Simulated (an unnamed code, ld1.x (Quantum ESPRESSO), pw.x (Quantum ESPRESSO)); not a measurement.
# copper (Cu): does the ultrasoft potential hold in the solid?

* Element: copper (Cu)
* Generator: ld1.x (Quantum ESPRESSO) 7.5
* Type: ultrasoft
* Functional: PBEsol
* Relativity: scalar-relativistic
* Frozen core: [Ne]
* Valence charge: 19
* Reference configuration: 3s2 3p6 3d10 4s1 4p0
* Partial waves: 3s (bound): rcut 0.95, rcutus 1.00 bohr; 4s (bound): rcut 0.95, rcutus 1.00 bohr; 3p (bound): rcut 1.45, rcutus 1.55 bohr; 4p (bound, empty): rcut 1.45, rcutus 1.55 bohr; 3d (bound): rcut 1.45, rcutus 1.55 bohr; 3d channel at 3.1 Ry: rcut 1.45, rcutus 1.55 bohr
* Local potential: all-electron potential smoothed inside 1.15 bohr (lloc = -2)
* Core correction: Bessel-smoothed model core inside 1.00 bohr
* Augmentation charge: PSQ, radius 0.75 bohr

Atomic tests: cutoffs needed: 60 Ry and 100 Ry (the cutoffs (Ry, on a coarse ladder) from which the occupation-weighted sum of valence levels, in a spherical-Bessel basis at the reference potential, stays within 10 and 1 mRy of its value at 400 Ry); ghost test: no extra level below or beside the all-electron valence levels (s, p, d, f tested) (spherical-Bessel basis up to 400 Ry, 20 bohr box); configuration tests: 1 of 7 tests not solved or not reliable.

Crystal test: diamond Cu in pw.x 7.5, no spin, 9³ k-points, Fermi–Dirac smearing 0.01 Ry, cutoffs 120/900 Ry. The lattice is a test structure that the element need not adopt, and mesh and smearing are coarse.

pw.x input:

```
&control
  calculation='scf', prefix='x', pseudo_dir='./', outdir='./tmp', tstress=.true., disk_io='low'
/
&system
  ibrav=0, nat=2, ntyp=1, ecutwfc=120, ecutrho=900, nbnd=29,
  occupations='smearing', smearing='fd', degauss=0.01
/
&electrons
  conv_thr=1e-09, mixing_beta=0.4, electron_maxstep=70
/
ATOMIC_SPECIES
Cu 1.0 Cu.UPF
CELL_PARAMETERS angstrom
  0.00000000 2.61422187 2.61422187
  2.61422187 0.00000000 2.61422187
  2.61422187 2.61422187 0.00000000
ATOMIC_POSITIONS crystal
Cu 0.0000 0.0000 0.0000
Cu 0.2500 0.2500 0.2500
K_POINTS automatic
9 9 9 0 0 0
```

```bash
pw.x < Cu.scf.in > Cu.scf.out
```

**Question.** How does the run end?

**Answer.** It converges; the pressure is 4.85 GPa against 0.17 GPa from all-electron LAPW. This is a poor potential for the solid. Atomic configuration tests: 1 of 7 tests not solved or not reliable. The log shows:

```
     kinetic-energy cutoff     =     120.0000  Ry
     charge density cutoff     =     900.0000  Ry
     scf convergence threshold =      1.0E-09
     Exchange-correlation= PBESOL
     number of k points=    35  Fermi-Dirac smearing, width (Ry)=  0.0100
     iteration #  1     ecut=   120.00 Ry     beta= 0.40
     total energy              =    -785.59915287 Ry
     estimated scf accuracy    <       0.68470652 Ry
     iteration #  2     ecut=   120.00 Ry     beta= 0.40
     total energy              =    -785.82092216 Ry
     estimated scf accuracy    <       0.70078242 Ry
     iteration #  3     ecut=   120.00 Ry     beta= 0.40
     total energy              =    -785.89299587 Ry
     estimated scf accuracy    <       0.01471501 Ry
     iteration #  4     ecut=   120.00 Ry     beta= 0.40
     total energy              =    -785.89695251 Ry
     estimated scf accuracy    <       0.01013291 Ry
     [... 3 iterations left out ...]
     iteration #  8     ecut=   120.00 Ry     beta= 0.40
     total energy              =    -785.89939953 Ry
     estimated scf accuracy    <       0.00000148 Ry
     iteration #  9     ecut=   120.00 Ry     beta= 0.40
     total energy              =    -785.89939979 Ry
     estimated scf accuracy    <       0.00000012 Ry
     iteration # 10     ecut=   120.00 Ry     beta= 0.40
     total energy              =    -785.89939982 Ry
     estimated scf accuracy    <       0.00000008 Ry
     iteration # 11     ecut=   120.00 Ry     beta= 0.40
     the Fermi energy is     8.9505 ev
!    total energy              =    -785.89939983 Ry
     estimated scf accuracy    <          5.6E-10 Ry
     smearing contrib. (-TS)   =      -0.00331897 Ry
     The total energy is F=E-TS. E is the sum of the following terms:
     one-electron contribution =    -659.99782052 Ry
     hartree contribution      =     342.28073424 Ry
     xc contribution           =     -74.54138568 Ry
     ewald contribution        =    -393.63760891 Ry
     convergence has been achieved in  11 iterations
          total   stress  (Ry/bohr**3)                   (kbar)     P=       48.53
```

Time and hardware: one of the runs behind this took 7.4 s (wall time) on one thread (processor not recorded).
